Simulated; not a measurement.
Calculated coordination and O-17 quadrupole coupling for WO₂ under strain

Cell: a diffraction structure from the COD, relaxed with PBE at fixed cell and then changed (z stretched by 2 %, ions relaxed).

```
W O
1.0
     5.57690    0.00000    0.00000
     0.00000    4.89860    0.00000
    -2.89005    0.00000    4.96909
W O
4 8
Direct
  0.23013 0.99387 0.01318
  0.76987 0.49387 0.48682
  0.76987 0.00613 0.98682
  0.23013 0.50613 0.51318
  0.11142 0.22351 0.23081
  0.88858 0.72351 0.26919
  0.88858 0.77649 0.76919
  0.11142 0.27649 0.73081
  0.39231 0.70288 0.30020
  0.60769 0.20288 0.19980
  0.60769 0.29712 0.69980
  0.39231 0.79712 0.80020
```

Atom numbers follow the list; atoms alike are taken as one site, whose name carries the number of the first.

Method: Kohn–Sham DFT, PBE, plane waves and PAW, scalar-relativistic, collinear spin, 420 eV cutoff, Γ-centred 8×8×8 k-points, Fermi–Dirac smearing 0.05 eV. Start moments as typed (μB): 2 on each W, none on the rest.

Q(O-17) = -25.58 mb.

(1) Rank these O sites by |C_Q|, smallest first.
A. O9: 3 W at 2.02–2.09 Å; also 1 W at 3.35 Å
B. O5: 3 W at 1.98–2.03 Å; also 1 W at 3.22 Å

Results:

(1) A (1.88 MHz, η = 0.84), B (2.26 MHz, η = 0.54).

With no gap above 0.1 eV, as in a metal, the gradients converge slowly in k; expect changes of a tenth or more on a denser mesh. Without spin–orbit coupling the gradients at and beside W can be off by some per cent, at some sites by more. The start moments die out, and the run ends without spin.

Run time: the run behind this (12 atoms in its input) took 2.7 min (wall time) on 4 threads of Arm Neoverse V2, with a peak memory of 2.6 GiB. The command was `dft run input.yaml --threads 4 --pin off --max-ram 8192MiB --backend cpu --events-out ev --progress --plain --runs-dir out`. The host was shared, and the program was a development build.
